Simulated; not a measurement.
# VO₂ at a changed volume — quadrupolar parameters

The cell is a structure deposited in the COD, relaxed with PBE at fixed cell and then changed (volume scaled by 0.96, ions relaxed).

```cif
data_VO2
_symmetry_space_group_name_H-M 'P2_1/c'
_symmetry_Int_Tables_number 14
_cell_length_a 5.2766
_cell_length_b 4.4560
_cell_length_c 5.3024
_cell_angle_alpha 90.000
_cell_angle_beta 115.240
_cell_angle_gamma 90.000
loop_
_atom_site_label
_atom_site_type_symbol
_atom_site_symmetry_multiplicity
_atom_site_Wyckoff_symbol
_atom_site_fract_x
_atom_site_fract_y
_atom_site_fract_z
V V 4 e 0.2466 0.0050 0.2346
O5 O 4 e 0.1020 0.7938 0.8961
O9 O 4 e 0.4005 0.3015 0.0960
```

One atom of each set is listed.

Level of theory: DFT, PBE, plane waves and PAW, scalar-relativistic, collinear spin, 420 eV cutoff, Γ-centred 8×8×8 k-points, Fermi–Dirac smearing 0.05 eV. Start moments as typed (μB): 1 on each V, none on the rest.

V_zz is the principal component of the electric field gradient with the largest magnitude, η = (V_xx − V_yy)/V_zz and C_Q = eQV_zz/h.

⁵¹V: I = 7/2, Q = -52.00 mb; 17O: I = 5/2, Q = -25.58 mb. Nuclear quadrupole moments: year-2017 set (Pyykkö).

Task: What field gradients does the calculation give at each kind of site?

Result: 

```json
{"site": "V", "atoms": "4", "first shell": "6 O at 1.86–1.94 Å", "V_zz (10²¹ V/m²)": "0.80", "η": "0.27", "C_Q (MHz)": "-1.01"}
{"site": "O5", "atoms": "4", "first shell": "3 V at 1.88–1.91 Å", "V_zz (10²¹ V/m²)": "-2.69", "η": "0.62", "C_Q (MHz)": "1.66"}
{"site": "O9", "atoms": "4", "first shell": "3 V at 1.86–1.94 Å", "V_zz (10²¹ V/m²)": "-2.57", "η": "0.71", "C_Q (MHz)": "1.59"}
```

At O5 and O9 V_zz stands upright on the plane through its three neighbours (within 8°) in each case.

The run finds no gap above 0.1 eV (a metal, or nearly one), so the gradients can move by 10 % or more with the k-mesh. Semilocal functionals can leave a metal where correlation in the d or f shell opens a gap in the real compound, and that would change the values at and beside V. At this changed cell the PBE pressure is 14 GPa. All moments are parallel here, as the start or the cell imposes; many such compounds order antiparallel, where fields and spin densities carried over to other atoms largely cancel. The magnetic order is the one that the run reached from its start moments, not necessarily the measured one (the real compound may not order at all).

The relaxation (6 steps) took 2.5 min of wall time (9.7 min of CPU time) and 2.3 GiB at its peak, on 4 threads of AMD EPYC 7B13 (Zen 3) (x86_64; 8 cores open to the job, memory cap 8.0 GiB, no GPU), a shared host with a load of 0.1 a core.
